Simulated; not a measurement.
All numbers below come from an electronic-structure code, DFT PBE, scalar-relativistic, plane waves, PAW. All cells share a 420 eV cutoff and Γ-centred k meshes spaced at most about 0.3 Å⁻¹ (about 0.25 or finer for metals, 2π included). No spin polarisation.

Temperature and zero-point effects are left out.

Two forms of LaNb2F3 were relaxed alike.

1.

```cif
data_structure
_symmetry_space_group_name_H-M 'R-3m:H'
_symmetry_Int_Tables_number 166
_cell_length_a 5.1860
_cell_length_b 5.1860
_cell_length_c 13.4542
_cell_angle_alpha 90.000
_cell_angle_beta 90.000
_cell_angle_gamma 120.000
_cell_volume 313.37
loop_
_atom_site_label
_atom_site_type_symbol
_atom_site_symmetry_multiplicity
_atom_site_Wyckoff_symbol
_atom_site_fract_x
_atom_site_fract_y
_atom_site_fract_z
_atom_site_occupancy
La1 La 3 a 0.00000 0.00000 0.00000 1
Nb1 Nb 6 c 0.00000 0.00000 0.71061 1
F1 F 9 d 0.16667 0.83333 0.83333 1
```

2.

```cif
data_structure
_symmetry_space_group_name_H-M 'P6/mmm'
_symmetry_Int_Tables_number 191
_cell_length_a 5.3377
_cell_length_b 5.3377
_cell_length_c 4.3549
_cell_angle_alpha 90.000
_cell_angle_beta 90.000
_cell_angle_gamma 120.000
_cell_volume 107.45
loop_
_atom_site_label
_atom_site_type_symbol
_atom_site_symmetry_multiplicity
_atom_site_Wyckoff_symbol
_atom_site_fract_x
_atom_site_fract_y
_atom_site_fract_z
_atom_site_occupancy
La1 La 1 b 0.00000 0.00000 0.50000 1
Nb1 Nb 2 d 0.33333 0.66667 0.50000 1
F1 F 2 c 0.33333 0.66667 0.00000 1
F2 F 1 a 0.00000 0.00000 0.00000 1
```

Task: Which is lower in energy, and by how much?

Result: Cell 2 is lower, by 12 meV/atom. Cell 1 has space group R-3m (No. 166), 17.4 Å³/atom and no gap on its mesh; cell 2 has space group P6/mmm (No. 191), 17.9 Å³/atom and no gap. Counting F atoms around La and Nb (those within 1.25 times the shortest such distance or 1.15 times the sum of covalent radii), cell 1 has La 6, Nb 3 and cell 2 has La 2, Nb 2. In cell 1, La is surrounded by 6 F at 2.70 Å, 6 Nb at 3.05 Å and 2 Nb at 3.89 Å; Nb has 3 F at 2.23 Å, 3 La at 3.05 Å, 3 Nb at 3.22 Å, 6 F at 3.84 Å and 1 La at 3.89 Å; F has 2 Nb at 2.23 Å, 4 F at 2.59 Å and 2 La at 2.70 Å. In cell 2, around La lie 2 F at 2.18 Å and 6 Nb at 3.08 Å; around Nb lie 2 F at 2.18 Å, 3 La at 3.08 Å and 3 Nb at 3.08 Å; F on a site of symmetry -6m2 is surrounded by 2 Nb at 2.18 Å; 1 more site not described. Both come from invented guesses. The lowest form computed isn't among them: it has space group P-3m1 (No. 164), 19.9 Å³/atom and lies 15 meV/atom below the best shown.

The k mesh leaves some 4 meV/atom of noise in the energy of each metallic cell. A magnetic state wasn't ruled out in cells without spin, among them R-3m, P6/mmm. Cells relaxed within their symmetry can be saddle points. Some types were kept out of the candidates beforehand, so the set may lack a known form.
